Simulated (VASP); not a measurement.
SnS, 2 atoms in the cell. Symmetry: Fm-3m, No. 225, cubic system. The conventional cell has a = 5.807 Å, b = 5.807 Å, c = 5.807 Å, α = 90.00°, β = 90.00°, γ = 90.00°. Around Sn (site symmetry m-3m) lie 6 S at 2.90 Å. S (site symmetry m-3m) has 6 Sn at 2.90 Å as nearest neighbours. The cell was built by a generator and needn't be a form met in nature.

```yaml
Program: VASP 6.6.1
Task: single point
Functional: HSE06
Potentials_or_basis: VASP PAW PBE potentials, release 64 (Sn_d, S)
Cutoff: 520 eV
k_mesh: 4 × 4 × 4
Occupations: gaussian, width 0.01 eV
Spin: no spin polarisation
Dipole_correction: no
Exchange_at_q_=_0: truncated
Grid_for_exact_exchange_PRECFOCK: Normal
Screening_parameter: 0.2079 1/A
Further_INCAR_settings: ALGO = Normal; EDIFF = 1e-06; NBANDS = 17
```

Potentials or basis: VASP PAW PBE potentials, release 64 (Sn_d, S).

Launch:

```sh
$ cat potpaw_PBE.64/Sn_d/POTCAR potpaw_PBE.64/S/POTCAR > POTCAR
$ cp INCAR.step1 INCAR
$ mpirun -np 1 vasp_std > vasp.out
$ cp INCAR.step2 INCAR
$ mpirun -np 1 vasp_std > vasp.out
```

Hardware: 1 thread of Intel(R) Xeon(R) Platinum 8259CL CPU @ 2.50GHz (Skylake/Cascade Lake), with other jobs on the host.

Problem. How long does it take, and how much memory?

Solution. Wall time 6.5 min on 1 thread of Intel(R) Xeon(R) Platinum 8259CL CPU @ 2.50GHz (Skylake/Cascade Lake) (shared host), peak memory 0.28 GiB. Counts: scf iterations 9, k points 8.
